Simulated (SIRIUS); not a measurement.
The system is ZrS2.

```
Zr S
1.0
     3.64649    0.00000    0.00000
    -1.82325    3.15796    0.00000
     0.00000    0.00000    6.68150
Zr S
1 2
Direct
  0.00000 0.00000 0.50000
  0.00000 0.00000 0.15099
  0.00000 0.00000 0.84901
```

The cell was built by a generator and needn't be a form met in nature.

Base run:

- Program: SIRIUS 7.10.0
- Functional: LDA
- Potentials or basis: PseudoDojo 0.4.1 PBE standard (scalar relativistic)
- Cutoff: 915 eV
- Density cutoff: 3659 eV
- k mesh: 6 × 6 × 3
- Occupations: fermi-dirac, width 0.05 eV
- Spin: no spin polarisation
- Hubbard terms: Zr d U = 6 eV

Its results: band gap on the k mesh none (metal or under the smearing width); pressure 0.6 GPa; largest force 0.520 eV/Å.

Problem. The run is repeated on the same cell with these changes: hubbard terms from Zr d U = 6 eV to Zr d U = 8 eV. What comes out?

Solution. Band gap on the k mesh none (metal or under the smearing width); pressure 4.5 GPa; largest force 0.750 eV/Å.

Caveats: the potentials were made for another functional, which shifts forces and pressure; U without spin polarisation on a metal has little footing.

Time and hardware: of two timed runs behind this (LDA+U single point; inputs of 3 atoms), the shorter needed 4.3 min of wall time and the longer 4.5 min, on one thread of Arm Neoverse V1. The hosts were shared, so the times are rough.
